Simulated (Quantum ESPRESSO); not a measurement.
# Pd(100) under a row of overlayers, part 2 of 12

Aim: how a monolayer of each of several elements shifts the work function of Pd(100).

Quantum ESPRESSO 7.5; plane-wave DFT, PBE, GBRV ultrasoft pseudopotentials.

So far. Step 2 (Relaxation with pw.x, clean face, with nosym = False): The message: “checkallsym (1): some of the original symmetry operations not satisfied”. The slab starts symmetric, and holding atoms on one side alone breaks that symmetry at the first step; without symmetry the check falls away, at the price of more k points. Step 3 (Relaxing the ions, clean face): The relaxation lowers the energy by 3 meV an atom. On the free atoms the largest force ends at 0.013 eV/Å.

## (4) Self-consistent run, clean face

The effective screening medium with bc1 puts vacuum on both sides and removes the images along the normal. The slab must sit about z = 0, symmetry is kept, and the .esm1 file holds the planar potential.

clean.esm.in reads:

```
&control
  prefix = 'clean.esm'
  outdir = './out'
  pseudo_dir = './pseudo'
  calculation = 'scf'
  tprnfor = .true.
/
&system
  ibrav = 0
  nat = 5
  ntyp = 1
  ecutwfc = 40
  ecutrho = 200
  occupations = 'smearing'
  smearing = 'mv'
  degauss = 0.02
  assume_isolated = 'esm'
  esm_bc = 'bc1'
/
&electrons
  conv_thr = 1e-07
  mixing_beta = 0.4
  electron_maxstep = 120
  mixing_mode = 'local-TF'
/
ATOMIC_SPECIES
  Pd  106.4200  pd_pbe_v1.4.uspp.F.UPF
CELL_PARAMETERS angstrom
  2.75064537881567 0.00000000000000 0.00000000000000
  0.00000000000000 2.75064537881567 0.00000000000000
  0.00000000000000 0.00000000000000 23.78000000000000
ATOMIC_POSITIONS crystal
  Pd  0.000000000000 0.000000000000 -0.165920993750
  Pd  0.500000000000 0.500000000000 -0.084129572450
  Pd  0.000000000000 0.000000000000 -0.002338151050
  Pd  0.499999911600 0.499999748100 0.082179367950
  Pd  -0.000000121100 -0.000000154200 0.165920993750
K_POINTS automatic
  10 10 1 0 0 0
```

Run with:

```
OMP_NUM_THREADS=1 mpirun -n 4 pw.x -nk 4 -in clean.esm.in > clean.esm.out
```

The log of the run:

```text
[banner, memory and clock lines left out]
Program PWSCF v.7.5 starts
[citation notice left out]

[...]
Message from routine setup:
[...]
bravais-lattice index     =            0
     lattice parameter (alat)  =       5.1980  a.u.
     unit-cell volume          =    1214.1649 (a.u.)^3
     number of atoms/cell      =            5
     number of atomic types    =            1
     number of electrons       =        80.00
     number of Kohn-Sham states=           48
     kinetic-energy cutoff     =      40.0000  Ry
     charge density cutoff     =     200.0000  Ry
     scf convergence threshold =      1.0E-07
     mixing beta               =       0.4000
     number of iterations used =            8  local-TF  mixing
     Exchange-correlation=  SLA  PW   PBX  PBC
                           (   1   4   3   4   0   0   0)

     Effective Screening Medium Method
     Boundary Conditions: Vacuum-Slab-Vacuum
     total charge in unit cell        =   0.0000
     grid points for fit at edges     =        4

[...]
PseudoPot. # 1 for Pd read from file:
     ./pseudo/pd_pbe_v1.4.uspp.F.UPF
     Pseudo is Ultrasoft + core correction, Zval = 16.0
     Generated by new atomic code, or converted to UPF format
     Using radial grid of  887 points,  6 beta functions with:
                l(1) =   0
                l(2) =   0
                l(3) =   1
                l(4) =   1
                l(5) =   2
                l(6) =   2
     Q(r) pseudized with  8 coefficients,  rinner =    1.130   1.130   1.130
                                                       1.130   1.130

     atomic species   valence    mass     pseudopotential
     Pd               16.00   106.42000     Pd( 1.00)

      8 Sym. Ops. (no inversion) found

[...]
number of k points=    21  Marzari-Vanderbilt smearing, width (Ry)=  0.0200
[...]
Dense  grid:    58047 G-vectors     FFT dimensions: (  24,  24, 216)

     Smooth grid:    41649 G-vectors     FFT dimensions: (  24,  24, 192)

     Initial potential from superposition of free atoms

     starting charge      77.5000, renormalised to      80.0000

     negative rho (up, down):  3.853E-01 0.000E+00
     Starting wfcs are   60 randomized atomic wfcs

     per-process dynamical memory:    62.7 Mb

     Self-consistent Calculation

     iteration #  1     ecut=    40.00 Ry     beta= 0.40
     Davidson diagonalization with overlap
     c_bands:  1 eigenvalues not converged
     ethr =  1.00E-02,  avg # of iterations =  6.1

     negative rho (up, down):  3.986E-01 0.000E+00

     total energy              =    -993.42175381 Ry
     estimated scf accuracy    <      11.38650448 Ry

     iteration #  2     ecut=    40.00 Ry     beta= 0.40
[...]
negative rho (up, down):  4.036E-01 0.000E+00

[...]
total energy              =    -993.17336400 Ry
     estimated scf accuracy    <       2.62362565 Ry

     iteration #  3     ecut=    40.00 Ry     beta= 0.40
[...]
negative rho (up, down):  4.106E-01 0.000E+00

[...]
total energy              =    -993.15396268 Ry
     estimated scf accuracy    <       1.12597418 Ry

     iteration #  4     ecut=    40.00 Ry     beta= 0.40
[...]
negative rho (up, down):  4.165E-01 0.000E+00

[...]
total energy              =    -993.22478880 Ry
     estimated scf accuracy    <       0.11398303 Ry

     iteration #  5     ecut=    40.00 Ry     beta= 0.40
[...]
c_bands:  2 eigenvalues not converged
     c_bands:  2 eigenvalues not converged
     c_bands:  1 eigenvalues not converged
     c_bands:  3 eigenvalues not converged
[...]
negative rho (up, down):  4.181E-01 0.000E+00

[...]
total energy              =    -993.38980409 Ry
     estimated scf accuracy    <       0.16006518 Ry

     iteration #  6     ecut=    40.00 Ry     beta= 0.40
[...]
c_bands:  1 eigenvalues not converged
[...]
negative rho (up, down):  4.214E-01 0.000E+00

[...]
total energy              =    -993.37991846 Ry
     estimated scf accuracy    <       0.03707678 Ry

[...]
iteration # 23     ecut=    40.00 Ry     beta= 0.40
[...]
negative rho (up, down):  3.887E-01 0.000E+00

[...]
total energy              =    -993.40358589 Ry
     estimated scf accuracy    <       0.00000224 Ry

     iteration # 24     ecut=    40.00 Ry     beta= 0.40
[...]
negative rho (up, down):  3.887E-01 0.000E+00

[...]
total energy              =    -993.40358659 Ry
     estimated scf accuracy    <       0.00000146 Ry

     iteration # 25     ecut=    40.00 Ry     beta= 0.40
[...]
negative rho (up, down):  3.888E-01 0.000E+00

[...]
total energy              =    -993.40358713 Ry
     estimated scf accuracy    <       0.00000093 Ry

     iteration # 26     ecut=    40.00 Ry     beta= 0.40
[...]
negative rho (up, down):  3.888E-01 0.000E+00

[...]
End of self-consistent calculation

          k = 0.0000 0.0000 0.0000 (  5243 PWs)   bands (ev):

   -55.1365 -54.9707 -54.9310 -54.9310 -54.8533 -54.8455 -54.8455 -54.7733
   -54.7733 -54.4436 -54.4436 -54.3949 -54.3949 -54.3478 -54.2875 -11.7816
   -10.7078 -10.2377  -9.9835  -9.6352  -9.5513  -9.4858  -8.9293  -8.3591
    -8.0743  -7.6752  -7.6752  -7.0329  -7.0329  -6.8253  -6.7431  -6.4608
    -6.2402  -6.2402  -6.1788  -5.8414  -5.5334  -5.4637  -5.4178  -5.4178
    -5.1885  -5.1149  -4.9715  -4.9715  -3.6290  -2.4379  -0.3384   0.2048

          k = 0.0000 0.1000 0.0000 (  5229 PWs)   bands (ev):

   -55.1310 -54.9924 -54.9283 -54.9272 -54.8818 -54.8447 -54.8422 -54.7930
   -54.7722 -54.4638 -54.4423 -54.4152 -54.3935 -54.3459 -54.2857 -11.5513
   -10.5136 -10.0940  -9.8351  -9.5086  -9.4116  -9.3138  -8.8080  -8.2868
    -7.9704  -7.7364  -7.6295  -7.4006  -7.0758  -6.8958  -6.5203  -6.4983
    -6.4585  -6.4388  -6.2104  -5.8334  -5.7841  -5.7025  -5.6142  -5.3243
    -5.2928  -5.1744  -4.9494  -4.7820  -3.0634  -1.7427  -0.1350   0.4439

[...]
the Fermi energy is    -5.1154 ev

!    total energy              =    -993.40355964 Ry
     estimated scf accuracy    <       0.00000004 Ry
     smearing contrib. (-TS)   =       0.00252920 Ry
     internal energy E=F+TS    =    -993.40608884 Ry

     The total energy is F=E-TS. E is the sum of the following terms:
     one-electron contribution =   18042.11515612 Ry
     hartree contribution      =   -9021.32030479 Ry
     xc contribution           =    -156.68233808 Ry
     ewald contribution        =   -9857.51860209 Ry

     convergence has been achieved in  26 iterations

     negative rho (up, down):  3.888E-01 0.000E+00

     Forces acting on atoms (cartesian axes, Ry/au):

     atom    1 type  1   force =     0.00000000    0.00000000   -0.00957511
     atom    2 type  1   force =     0.00000000    0.00000000   -0.00336518
     atom    3 type  1   force =     0.00000000    0.00000000    0.01241779
     atom    4 type  1   force =     0.00000000    0.00000000    0.00023893
     atom    5 type  1   force =     0.00000000    0.00000000   -0.00018092

     Total force =     0.016041     Total SCF correction =     0.001925
     SCF correction compared to forces is large: reduce conv_thr to get better values

[...]
```

Run time: 1.8 min. Hardware: 4 MPI ranks of Arm Neoverse V1, shared host; peak memory 0.54 GiB; 7.1 min of CPU time.

This step gave:

* Fermi energy: -5.115 eV
* vacuum line at the lower end of the cell, over the Fermi level: 5.101 eV
* vacuum line at the upper end of the cell, over the Fermi level: 5.129 eV

Electrostatic potential energy of an electron; zero at the Fermi level. Table of potential energy, planar mean by z:

```csv
z (Å),"potential energy, planar mean (eV)"
-11.5,5.10
-11.0,5.10
-10.5,5.10
-10.0,5.10
-9.5,5.10
-9.0,5.10
-8.5,5.10
-8.0,5.10
-7.5,5.10
-7.0,5.09
-6.5,5.05
-6.0,4.91
-5.5,4.41
-5.0,2.26
-4.5,-4.68
-4.0,-9.55
-3.5,-6.49
-3.0,-1.44
-2.5,-6.05
-2.0,-9.76
-1.5,-6.15
-1.0,-1.65
-0.5,-6.80
0.0,-9.78
0.5,-5.30
1.0,-0.962
1.5,-6.53
2.0,-9.64
2.5,-5.29
3.0,-0.917
3.5,-6.36
4.0,-9.51
4.5,-4.63
5.0,2.30
5.5,4.44
6.0,4.94
6.5,5.08
7.0,5.12
7.5,5.13
8.0,5.13
8.5,5.13
9.0,5.13
9.5,5.13
10.0,5.13
10.5,5.13
11.0,5.13
11.5,5.13
```

The vacuum levels are read from the outermost 0.7 Å of the cell on either side.

The run needed 26 iterations to bring the estimated error under 1e-07 Ry; the largest force on any atom, held or free, is 0.32 eV/Å.

Inside the slab this potential holds the local part of the pseudopotentials, which can be repulsive at the nuclei; only its value in the vacuum has a meaning of its own.

## (5) Projections on atomic orbitals, clean face

Projections on atomic orbitals tell which layers and orbitals hold the states near the zero of energy.

clean.pdos.in reads:

```
&projwfc
  prefix = 'clean.esm'
  outdir = './out'
  filpdos = 'clean.pdos'
  Emin = -13.115
  Emax = -1.115
  DeltaE = 0.1
  ngauss = 0
  degauss = 0.01
/
```

Run with:

```
OMP_NUM_THREADS=1 mpirun -n 4 projwfc.x -in clean.pdos.in > clean.pdos.out
```

The log of the run:

```text
[banner, memory and clock lines left out]
Program PROJWFC v.7.5 starts

          URL

     ./out/clean.esm.save/

     IMPORTANT: XC functional enforced from input :
     Exchange-correlation= PBE
                           (   1   4   3   4   0   0   0)
     Any further DFT definition will be discarded
     Please, verify this is what you really want

     negative rho (up, down):  3.888E-01 0.000E+00

     Gaussian broadening (read from input): ngauss,degauss=   0    0.010000

     Calling projwave ....
     one sub-group per band group will be used

     linear algebra parallelized on   4 procs

  Problem Sizes
  natomwfc =           60
  nx       =           30
  nbnd     =           48
  nkstot   =           21
  npwx     =         1418
  nkb      =           90

     Atomic states used for projection
     (read from pseudopotential files):

     state #   1: atom   1 (Pd ), wfc  1 (l=1 m= 1)
     state #   2: atom   1 (Pd ), wfc  1 (l=1 m= 2)
     state #   3: atom   1 (Pd ), wfc  1 (l=1 m= 3)
     state #   4: atom   1 (Pd ), wfc  2 (l=2 m= 1)
     state #   5: atom   1 (Pd ), wfc  2 (l=2 m= 2)
     state #   6: atom   1 (Pd ), wfc  2 (l=2 m= 3)
     state #   7: atom   1 (Pd ), wfc  2 (l=2 m= 4)
     state #   8: atom   1 (Pd ), wfc  2 (l=2 m= 5)
     state #   9: atom   1 (Pd ), wfc  3 (l=0 m= 1)
     state #  10: atom   1 (Pd ), wfc  4 (l=1 m= 1)
     state #  11: atom   1 (Pd ), wfc  4 (l=1 m= 2)
     state #  12: atom   1 (Pd ), wfc  4 (l=1 m= 3)
     state #  13: atom   2 (Pd ), wfc  1 (l=1 m= 1)
     state #  14: atom   2 (Pd ), wfc  1 (l=1 m= 2)
     state #  15: atom   2 (Pd ), wfc  1 (l=1 m= 3)
     state #  16: atom   2 (Pd ), wfc  2 (l=2 m= 1)
     state #  17: atom   2 (Pd ), wfc  2 (l=2 m= 2)
     state #  18: atom   2 (Pd ), wfc  2 (l=2 m= 3)
     state #  19: atom   2 (Pd ), wfc  2 (l=2 m= 4)
     state #  20: atom   2 (Pd ), wfc  2 (l=2 m= 5)
     state #  21: atom   2 (Pd ), wfc  3 (l=0 m= 1)
     state #  22: atom   2 (Pd ), wfc  4 (l=1 m= 1)
     state #  23: atom   2 (Pd ), wfc  4 (l=1 m= 2)
     state #  24: atom   2 (Pd ), wfc  4 (l=1 m= 3)
     state #  25: atom   3 (Pd ), wfc  1 (l=1 m= 1)
     state #  26: atom   3 (Pd ), wfc  1 (l=1 m= 2)
     state #  27: atom   3 (Pd ), wfc  1 (l=1 m= 3)
     state #  28: atom   3 (Pd ), wfc  2 (l=2 m= 1)
     state #  29: atom   3 (Pd ), wfc  2 (l=2 m= 2)
     state #  30: atom   3 (Pd ), wfc  2 (l=2 m= 3)
     state #  31: atom   3 (Pd ), wfc  2 (l=2 m= 4)
     state #  32: atom   3 (Pd ), wfc  2 (l=2 m= 5)
     state #  33: atom   3 (Pd ), wfc  3 (l=0 m= 1)
     state #  34: atom   3 (Pd ), wfc  4 (l=1 m= 1)
     state #  35: atom   3 (Pd ), wfc  4 (l=1 m= 2)
     state #  36: atom   3 (Pd ), wfc  4 (l=1 m= 3)
     state #  37: atom   4 (Pd ), wfc  1 (l=1 m= 1)
     state #  38: atom   4 (Pd ), wfc  1 (l=1 m= 2)
     state #  39: atom   4 (Pd ), wfc  1 (l=1 m= 3)
     state #  40: atom   4 (Pd ), wfc  2 (l=2 m= 1)
     state #  41: atom   4 (Pd ), wfc  2 (l=2 m= 2)
     state #  42: atom   4 (Pd ), wfc  2 (l=2 m= 3)
     state #  43: atom   4 (Pd ), wfc  2 (l=2 m= 4)
     state #  44: atom   4 (Pd ), wfc  2 (l=2 m= 5)
     state #  45: atom   4 (Pd ), wfc  3 (l=0 m= 1)
     state #  46: atom   4 (Pd ), wfc  4 (l=1 m= 1)
     state #  47: atom   4 (Pd ), wfc  4 (l=1 m= 2)
     state #  48: atom   4 (Pd ), wfc  4 (l=1 m= 3)
     state #  49: atom   5 (Pd ), wfc  1 (l=1 m= 1)
     state #  50: atom   5 (Pd ), wfc  1 (l=1 m= 2)
     state #  51: atom   5 (Pd ), wfc  1 (l=1 m= 3)
     state #  52: atom   5 (Pd ), wfc  2 (l=2 m= 1)
     state #  53: atom   5 (Pd ), wfc  2 (l=2 m= 2)
     state #  54: atom   5 (Pd ), wfc  2 (l=2 m= 3)
     state #  55: atom   5 (Pd ), wfc  2 (l=2 m= 4)
     state #  56: atom   5 (Pd ), wfc  2 (l=2 m= 5)
     state #  57: atom   5 (Pd ), wfc  3 (l=0 m= 1)
     state #  58: atom   5 (Pd ), wfc  4 (l=1 m= 1)
     state #  59: atom   5 (Pd ), wfc  4 (l=1 m= 2)
     state #  60: atom   5 (Pd ), wfc  4 (l=1 m= 3)

[... projections of each state ...]
Lowdin Charges:

     Atom #   1: total charge =  15.9632, s =  0.3036,
     Atom #   1: total charge =  15.9632, p =  6.5842, pz=  2.1301, px=  2.2270, py=  2.2270,
     Atom #   1: total charge =  15.9632, d =  9.0755, dz2=  1.8770, dxz=  1.8366, dyz=  1.8366, dx2-y2=  1.6745, dxy=  1.8507,
     Atom #   2: total charge =  16.0260, s =  0.2631,
     Atom #   2: total charge =  16.0260, p =  6.8103, pz=  2.2830, px=  2.2637, py=  2.2637,
     Atom #   2: total charge =  16.0260, d =  8.9526, dz2=  1.8758, dxz=  1.7270, dyz=  1.7270, dx2-y2=  1.7502, dxy=  1.8725,
     Atom #   3: total charge =  15.9843, s =  0.2597,
     Atom #   3: total charge =  15.9843, p =  6.7746, pz=  2.2615, px=  2.2565, py=  2.2565,
     Atom #   3: total charge =  15.9843, d =  8.9500, dz2=  1.8556, dxz=  1.7436, dyz=  1.7436, dx2-y2=  1.7499, dxy=  1.8573,
     Atom #   4: total charge =  16.0256, s =  0.2639,
     Atom #   4: total charge =  16.0256, p =  6.8020, pz=  2.2791, px=  2.2615, py=  2.2615,
     Atom #   4: total charge =  16.0256, d =  8.9597, dz2=  1.8690, dxz=  1.7391, dyz=  1.7391, dx2-y2=  1.7322, dxy=  1.8802,
     Atom #   5: total charge =  15.9651, s =  0.3049,
     Atom #   5: total charge =  15.9651, p =  6.5810, pz=  2.1293, px=  2.2258, py=  2.2258,
     Atom #   5: total charge =  15.9651, d =  9.0792, dz2=  1.8717, dxz=  1.8444, dyz=  1.8444, dx2-y2=  1.6698, dxy=  1.8489,
     Spilling Parameter:   0.0004

Note: The following floating-point exceptions are signalling: IEEE_DIVIDE_BY_ZERO IEEE_UNDERFLOW_FLAG
Note: The following floating-point exceptions are signalling: IEEE_DIVIDE_BY_ZERO IEEE_UNDERFLOW_FLAG
Note: The following floating-point exceptions are signalling: IEEE_DIVIDE_BY_ZERO IEEE_UNDERFLOW_FLAG
Note: The following floating-point exceptions are signalling: IEEE_DIVIDE_BY_ZERO IEEE_UNDERFLOW_FLAG
```

The job ended after 1.4 s (4 MPI ranks; peak memory 0.09 GiB).

Numbers from this step:

- spilling of the projection: 4.00e-4

Projected DOS an atom over height of the atomic layer and energy from the Fermi level. Columns are the atomic layers from the bottom up.

Values in states/eV, 22 rows by 5 columns, each cell a mean:
```
0.20 0.15 0.17 0.15 0.19
0.42 0.36 0.33 0.37 0.44
0.68 0.50 0.47 0.53 0.68
2.13 2.31 2.35 2.27 2.20
2.83 2.12 1.47 2.25 3.05
2.80 1.75 1.72 1.85 2.83
2.66 1.53 2.02 1.63 2.60
2.86 1.60 1.63 1.90 2.99
2.06 1.83 1.96 1.95 2.05
2.04 2.25 2.99 2.02 1.86
1.73 1.81 1.99 2.01 1.89
1.50 1.78 1.13 1.92 1.48
1.46 2.31 1.47 2.60 1.53
0.91 2.36 2.43 1.94 0.69
0.44 1.68 2.07 1.10 0.27
0.12 0.31 0.37 0.23 0.10
0.07 0.15 0.18 0.12 0.05
0.03 0.06 0.07 0.05 0.02
0.03 0.06 0.07 0.05 0.02
0.00 0.00 0.00 0.00 0.00
0.00 0.00 0.00 0.00 0.00
0.00 0.00 0.00 0.00 0.00
```
Columns: height of the atomic layer (Å) from -3.95 to 3.95; rows upwards: energy from the Fermi level (eV) from -8.00 to 1.40.

The atomic orbitals miss 0.0 % of the occupied states; for empty states the projections can miss much more.

(Continued in part 3 of 12.)

[Logs are printed without paths, hosts, clocks, repeated set-up lines and the standing remarks that a program may print on its own settings, such as how far it seeks lower states.]

[Hosts, paths, dates, database ids (printed as entryN), source tags and the programs' standing remarks are cut or masked in the printed files.]

[Maps of the electrostatic potential energy from the unnamed code leave out the sawtooth potential of an applied field or a dipole correction, so their vacuum need not be flat; planar profiles and work functions include it.]
